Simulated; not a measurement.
The computed numbers are results of LDA, scalar-relativistic (no spin polarisation) in a plane-wave PAW code at 600 eV, 6×6×6 k-mesh, Gaussian smearing of 0.05 eV; PAW files: the program's generated set soft_2.

The calculation on KXTe2, where X is one element, gave:

* Space group: R-3m (No. 166)
* Conventional cell: a = 4.730 Å, b = 4.730 Å, c = 23.709 Å, α = 90.00°, β = 90.00°, γ = 120.00°
* Volume: 38.28 Å³/atom
* Band gap: 1.63 eV
* Smallest direct gap: 2.03 eV
* f electrons (orthogonalised atomic orbitals): X 0.48
* Formation energy from the elements (0 K, uncorrected): -1.47 eV/atom
* Bulk modulus (Birch–Murnaghan): 27 GPa
* Pressure derivative B0′: 4.9

Sites: K on 3b, X on 3a, Te on 6c.

Task: Which element is X?
A. Th
B. Fr
C. Ra
D. Ac

Result: D. X is Ac, so the compound is KAcTe2.

The structure was built from a prototype; whether the compound forms in it isn't claimed.

Semilocal functionals underestimate band gaps, commonly by a third or more. These numbers lack spin–orbit coupling.

Wall time of the runs with 4 atoms in the input, where recorded: LDA fixed-volume relaxation (4 runs), 35 to 45 s each; LDA single point, 48 s. They ran on 4 threads of Arm Neoverse N1. The times give a sense of scale, and aren't a controlled comparison. The hosts were shared, and the program was a development build.
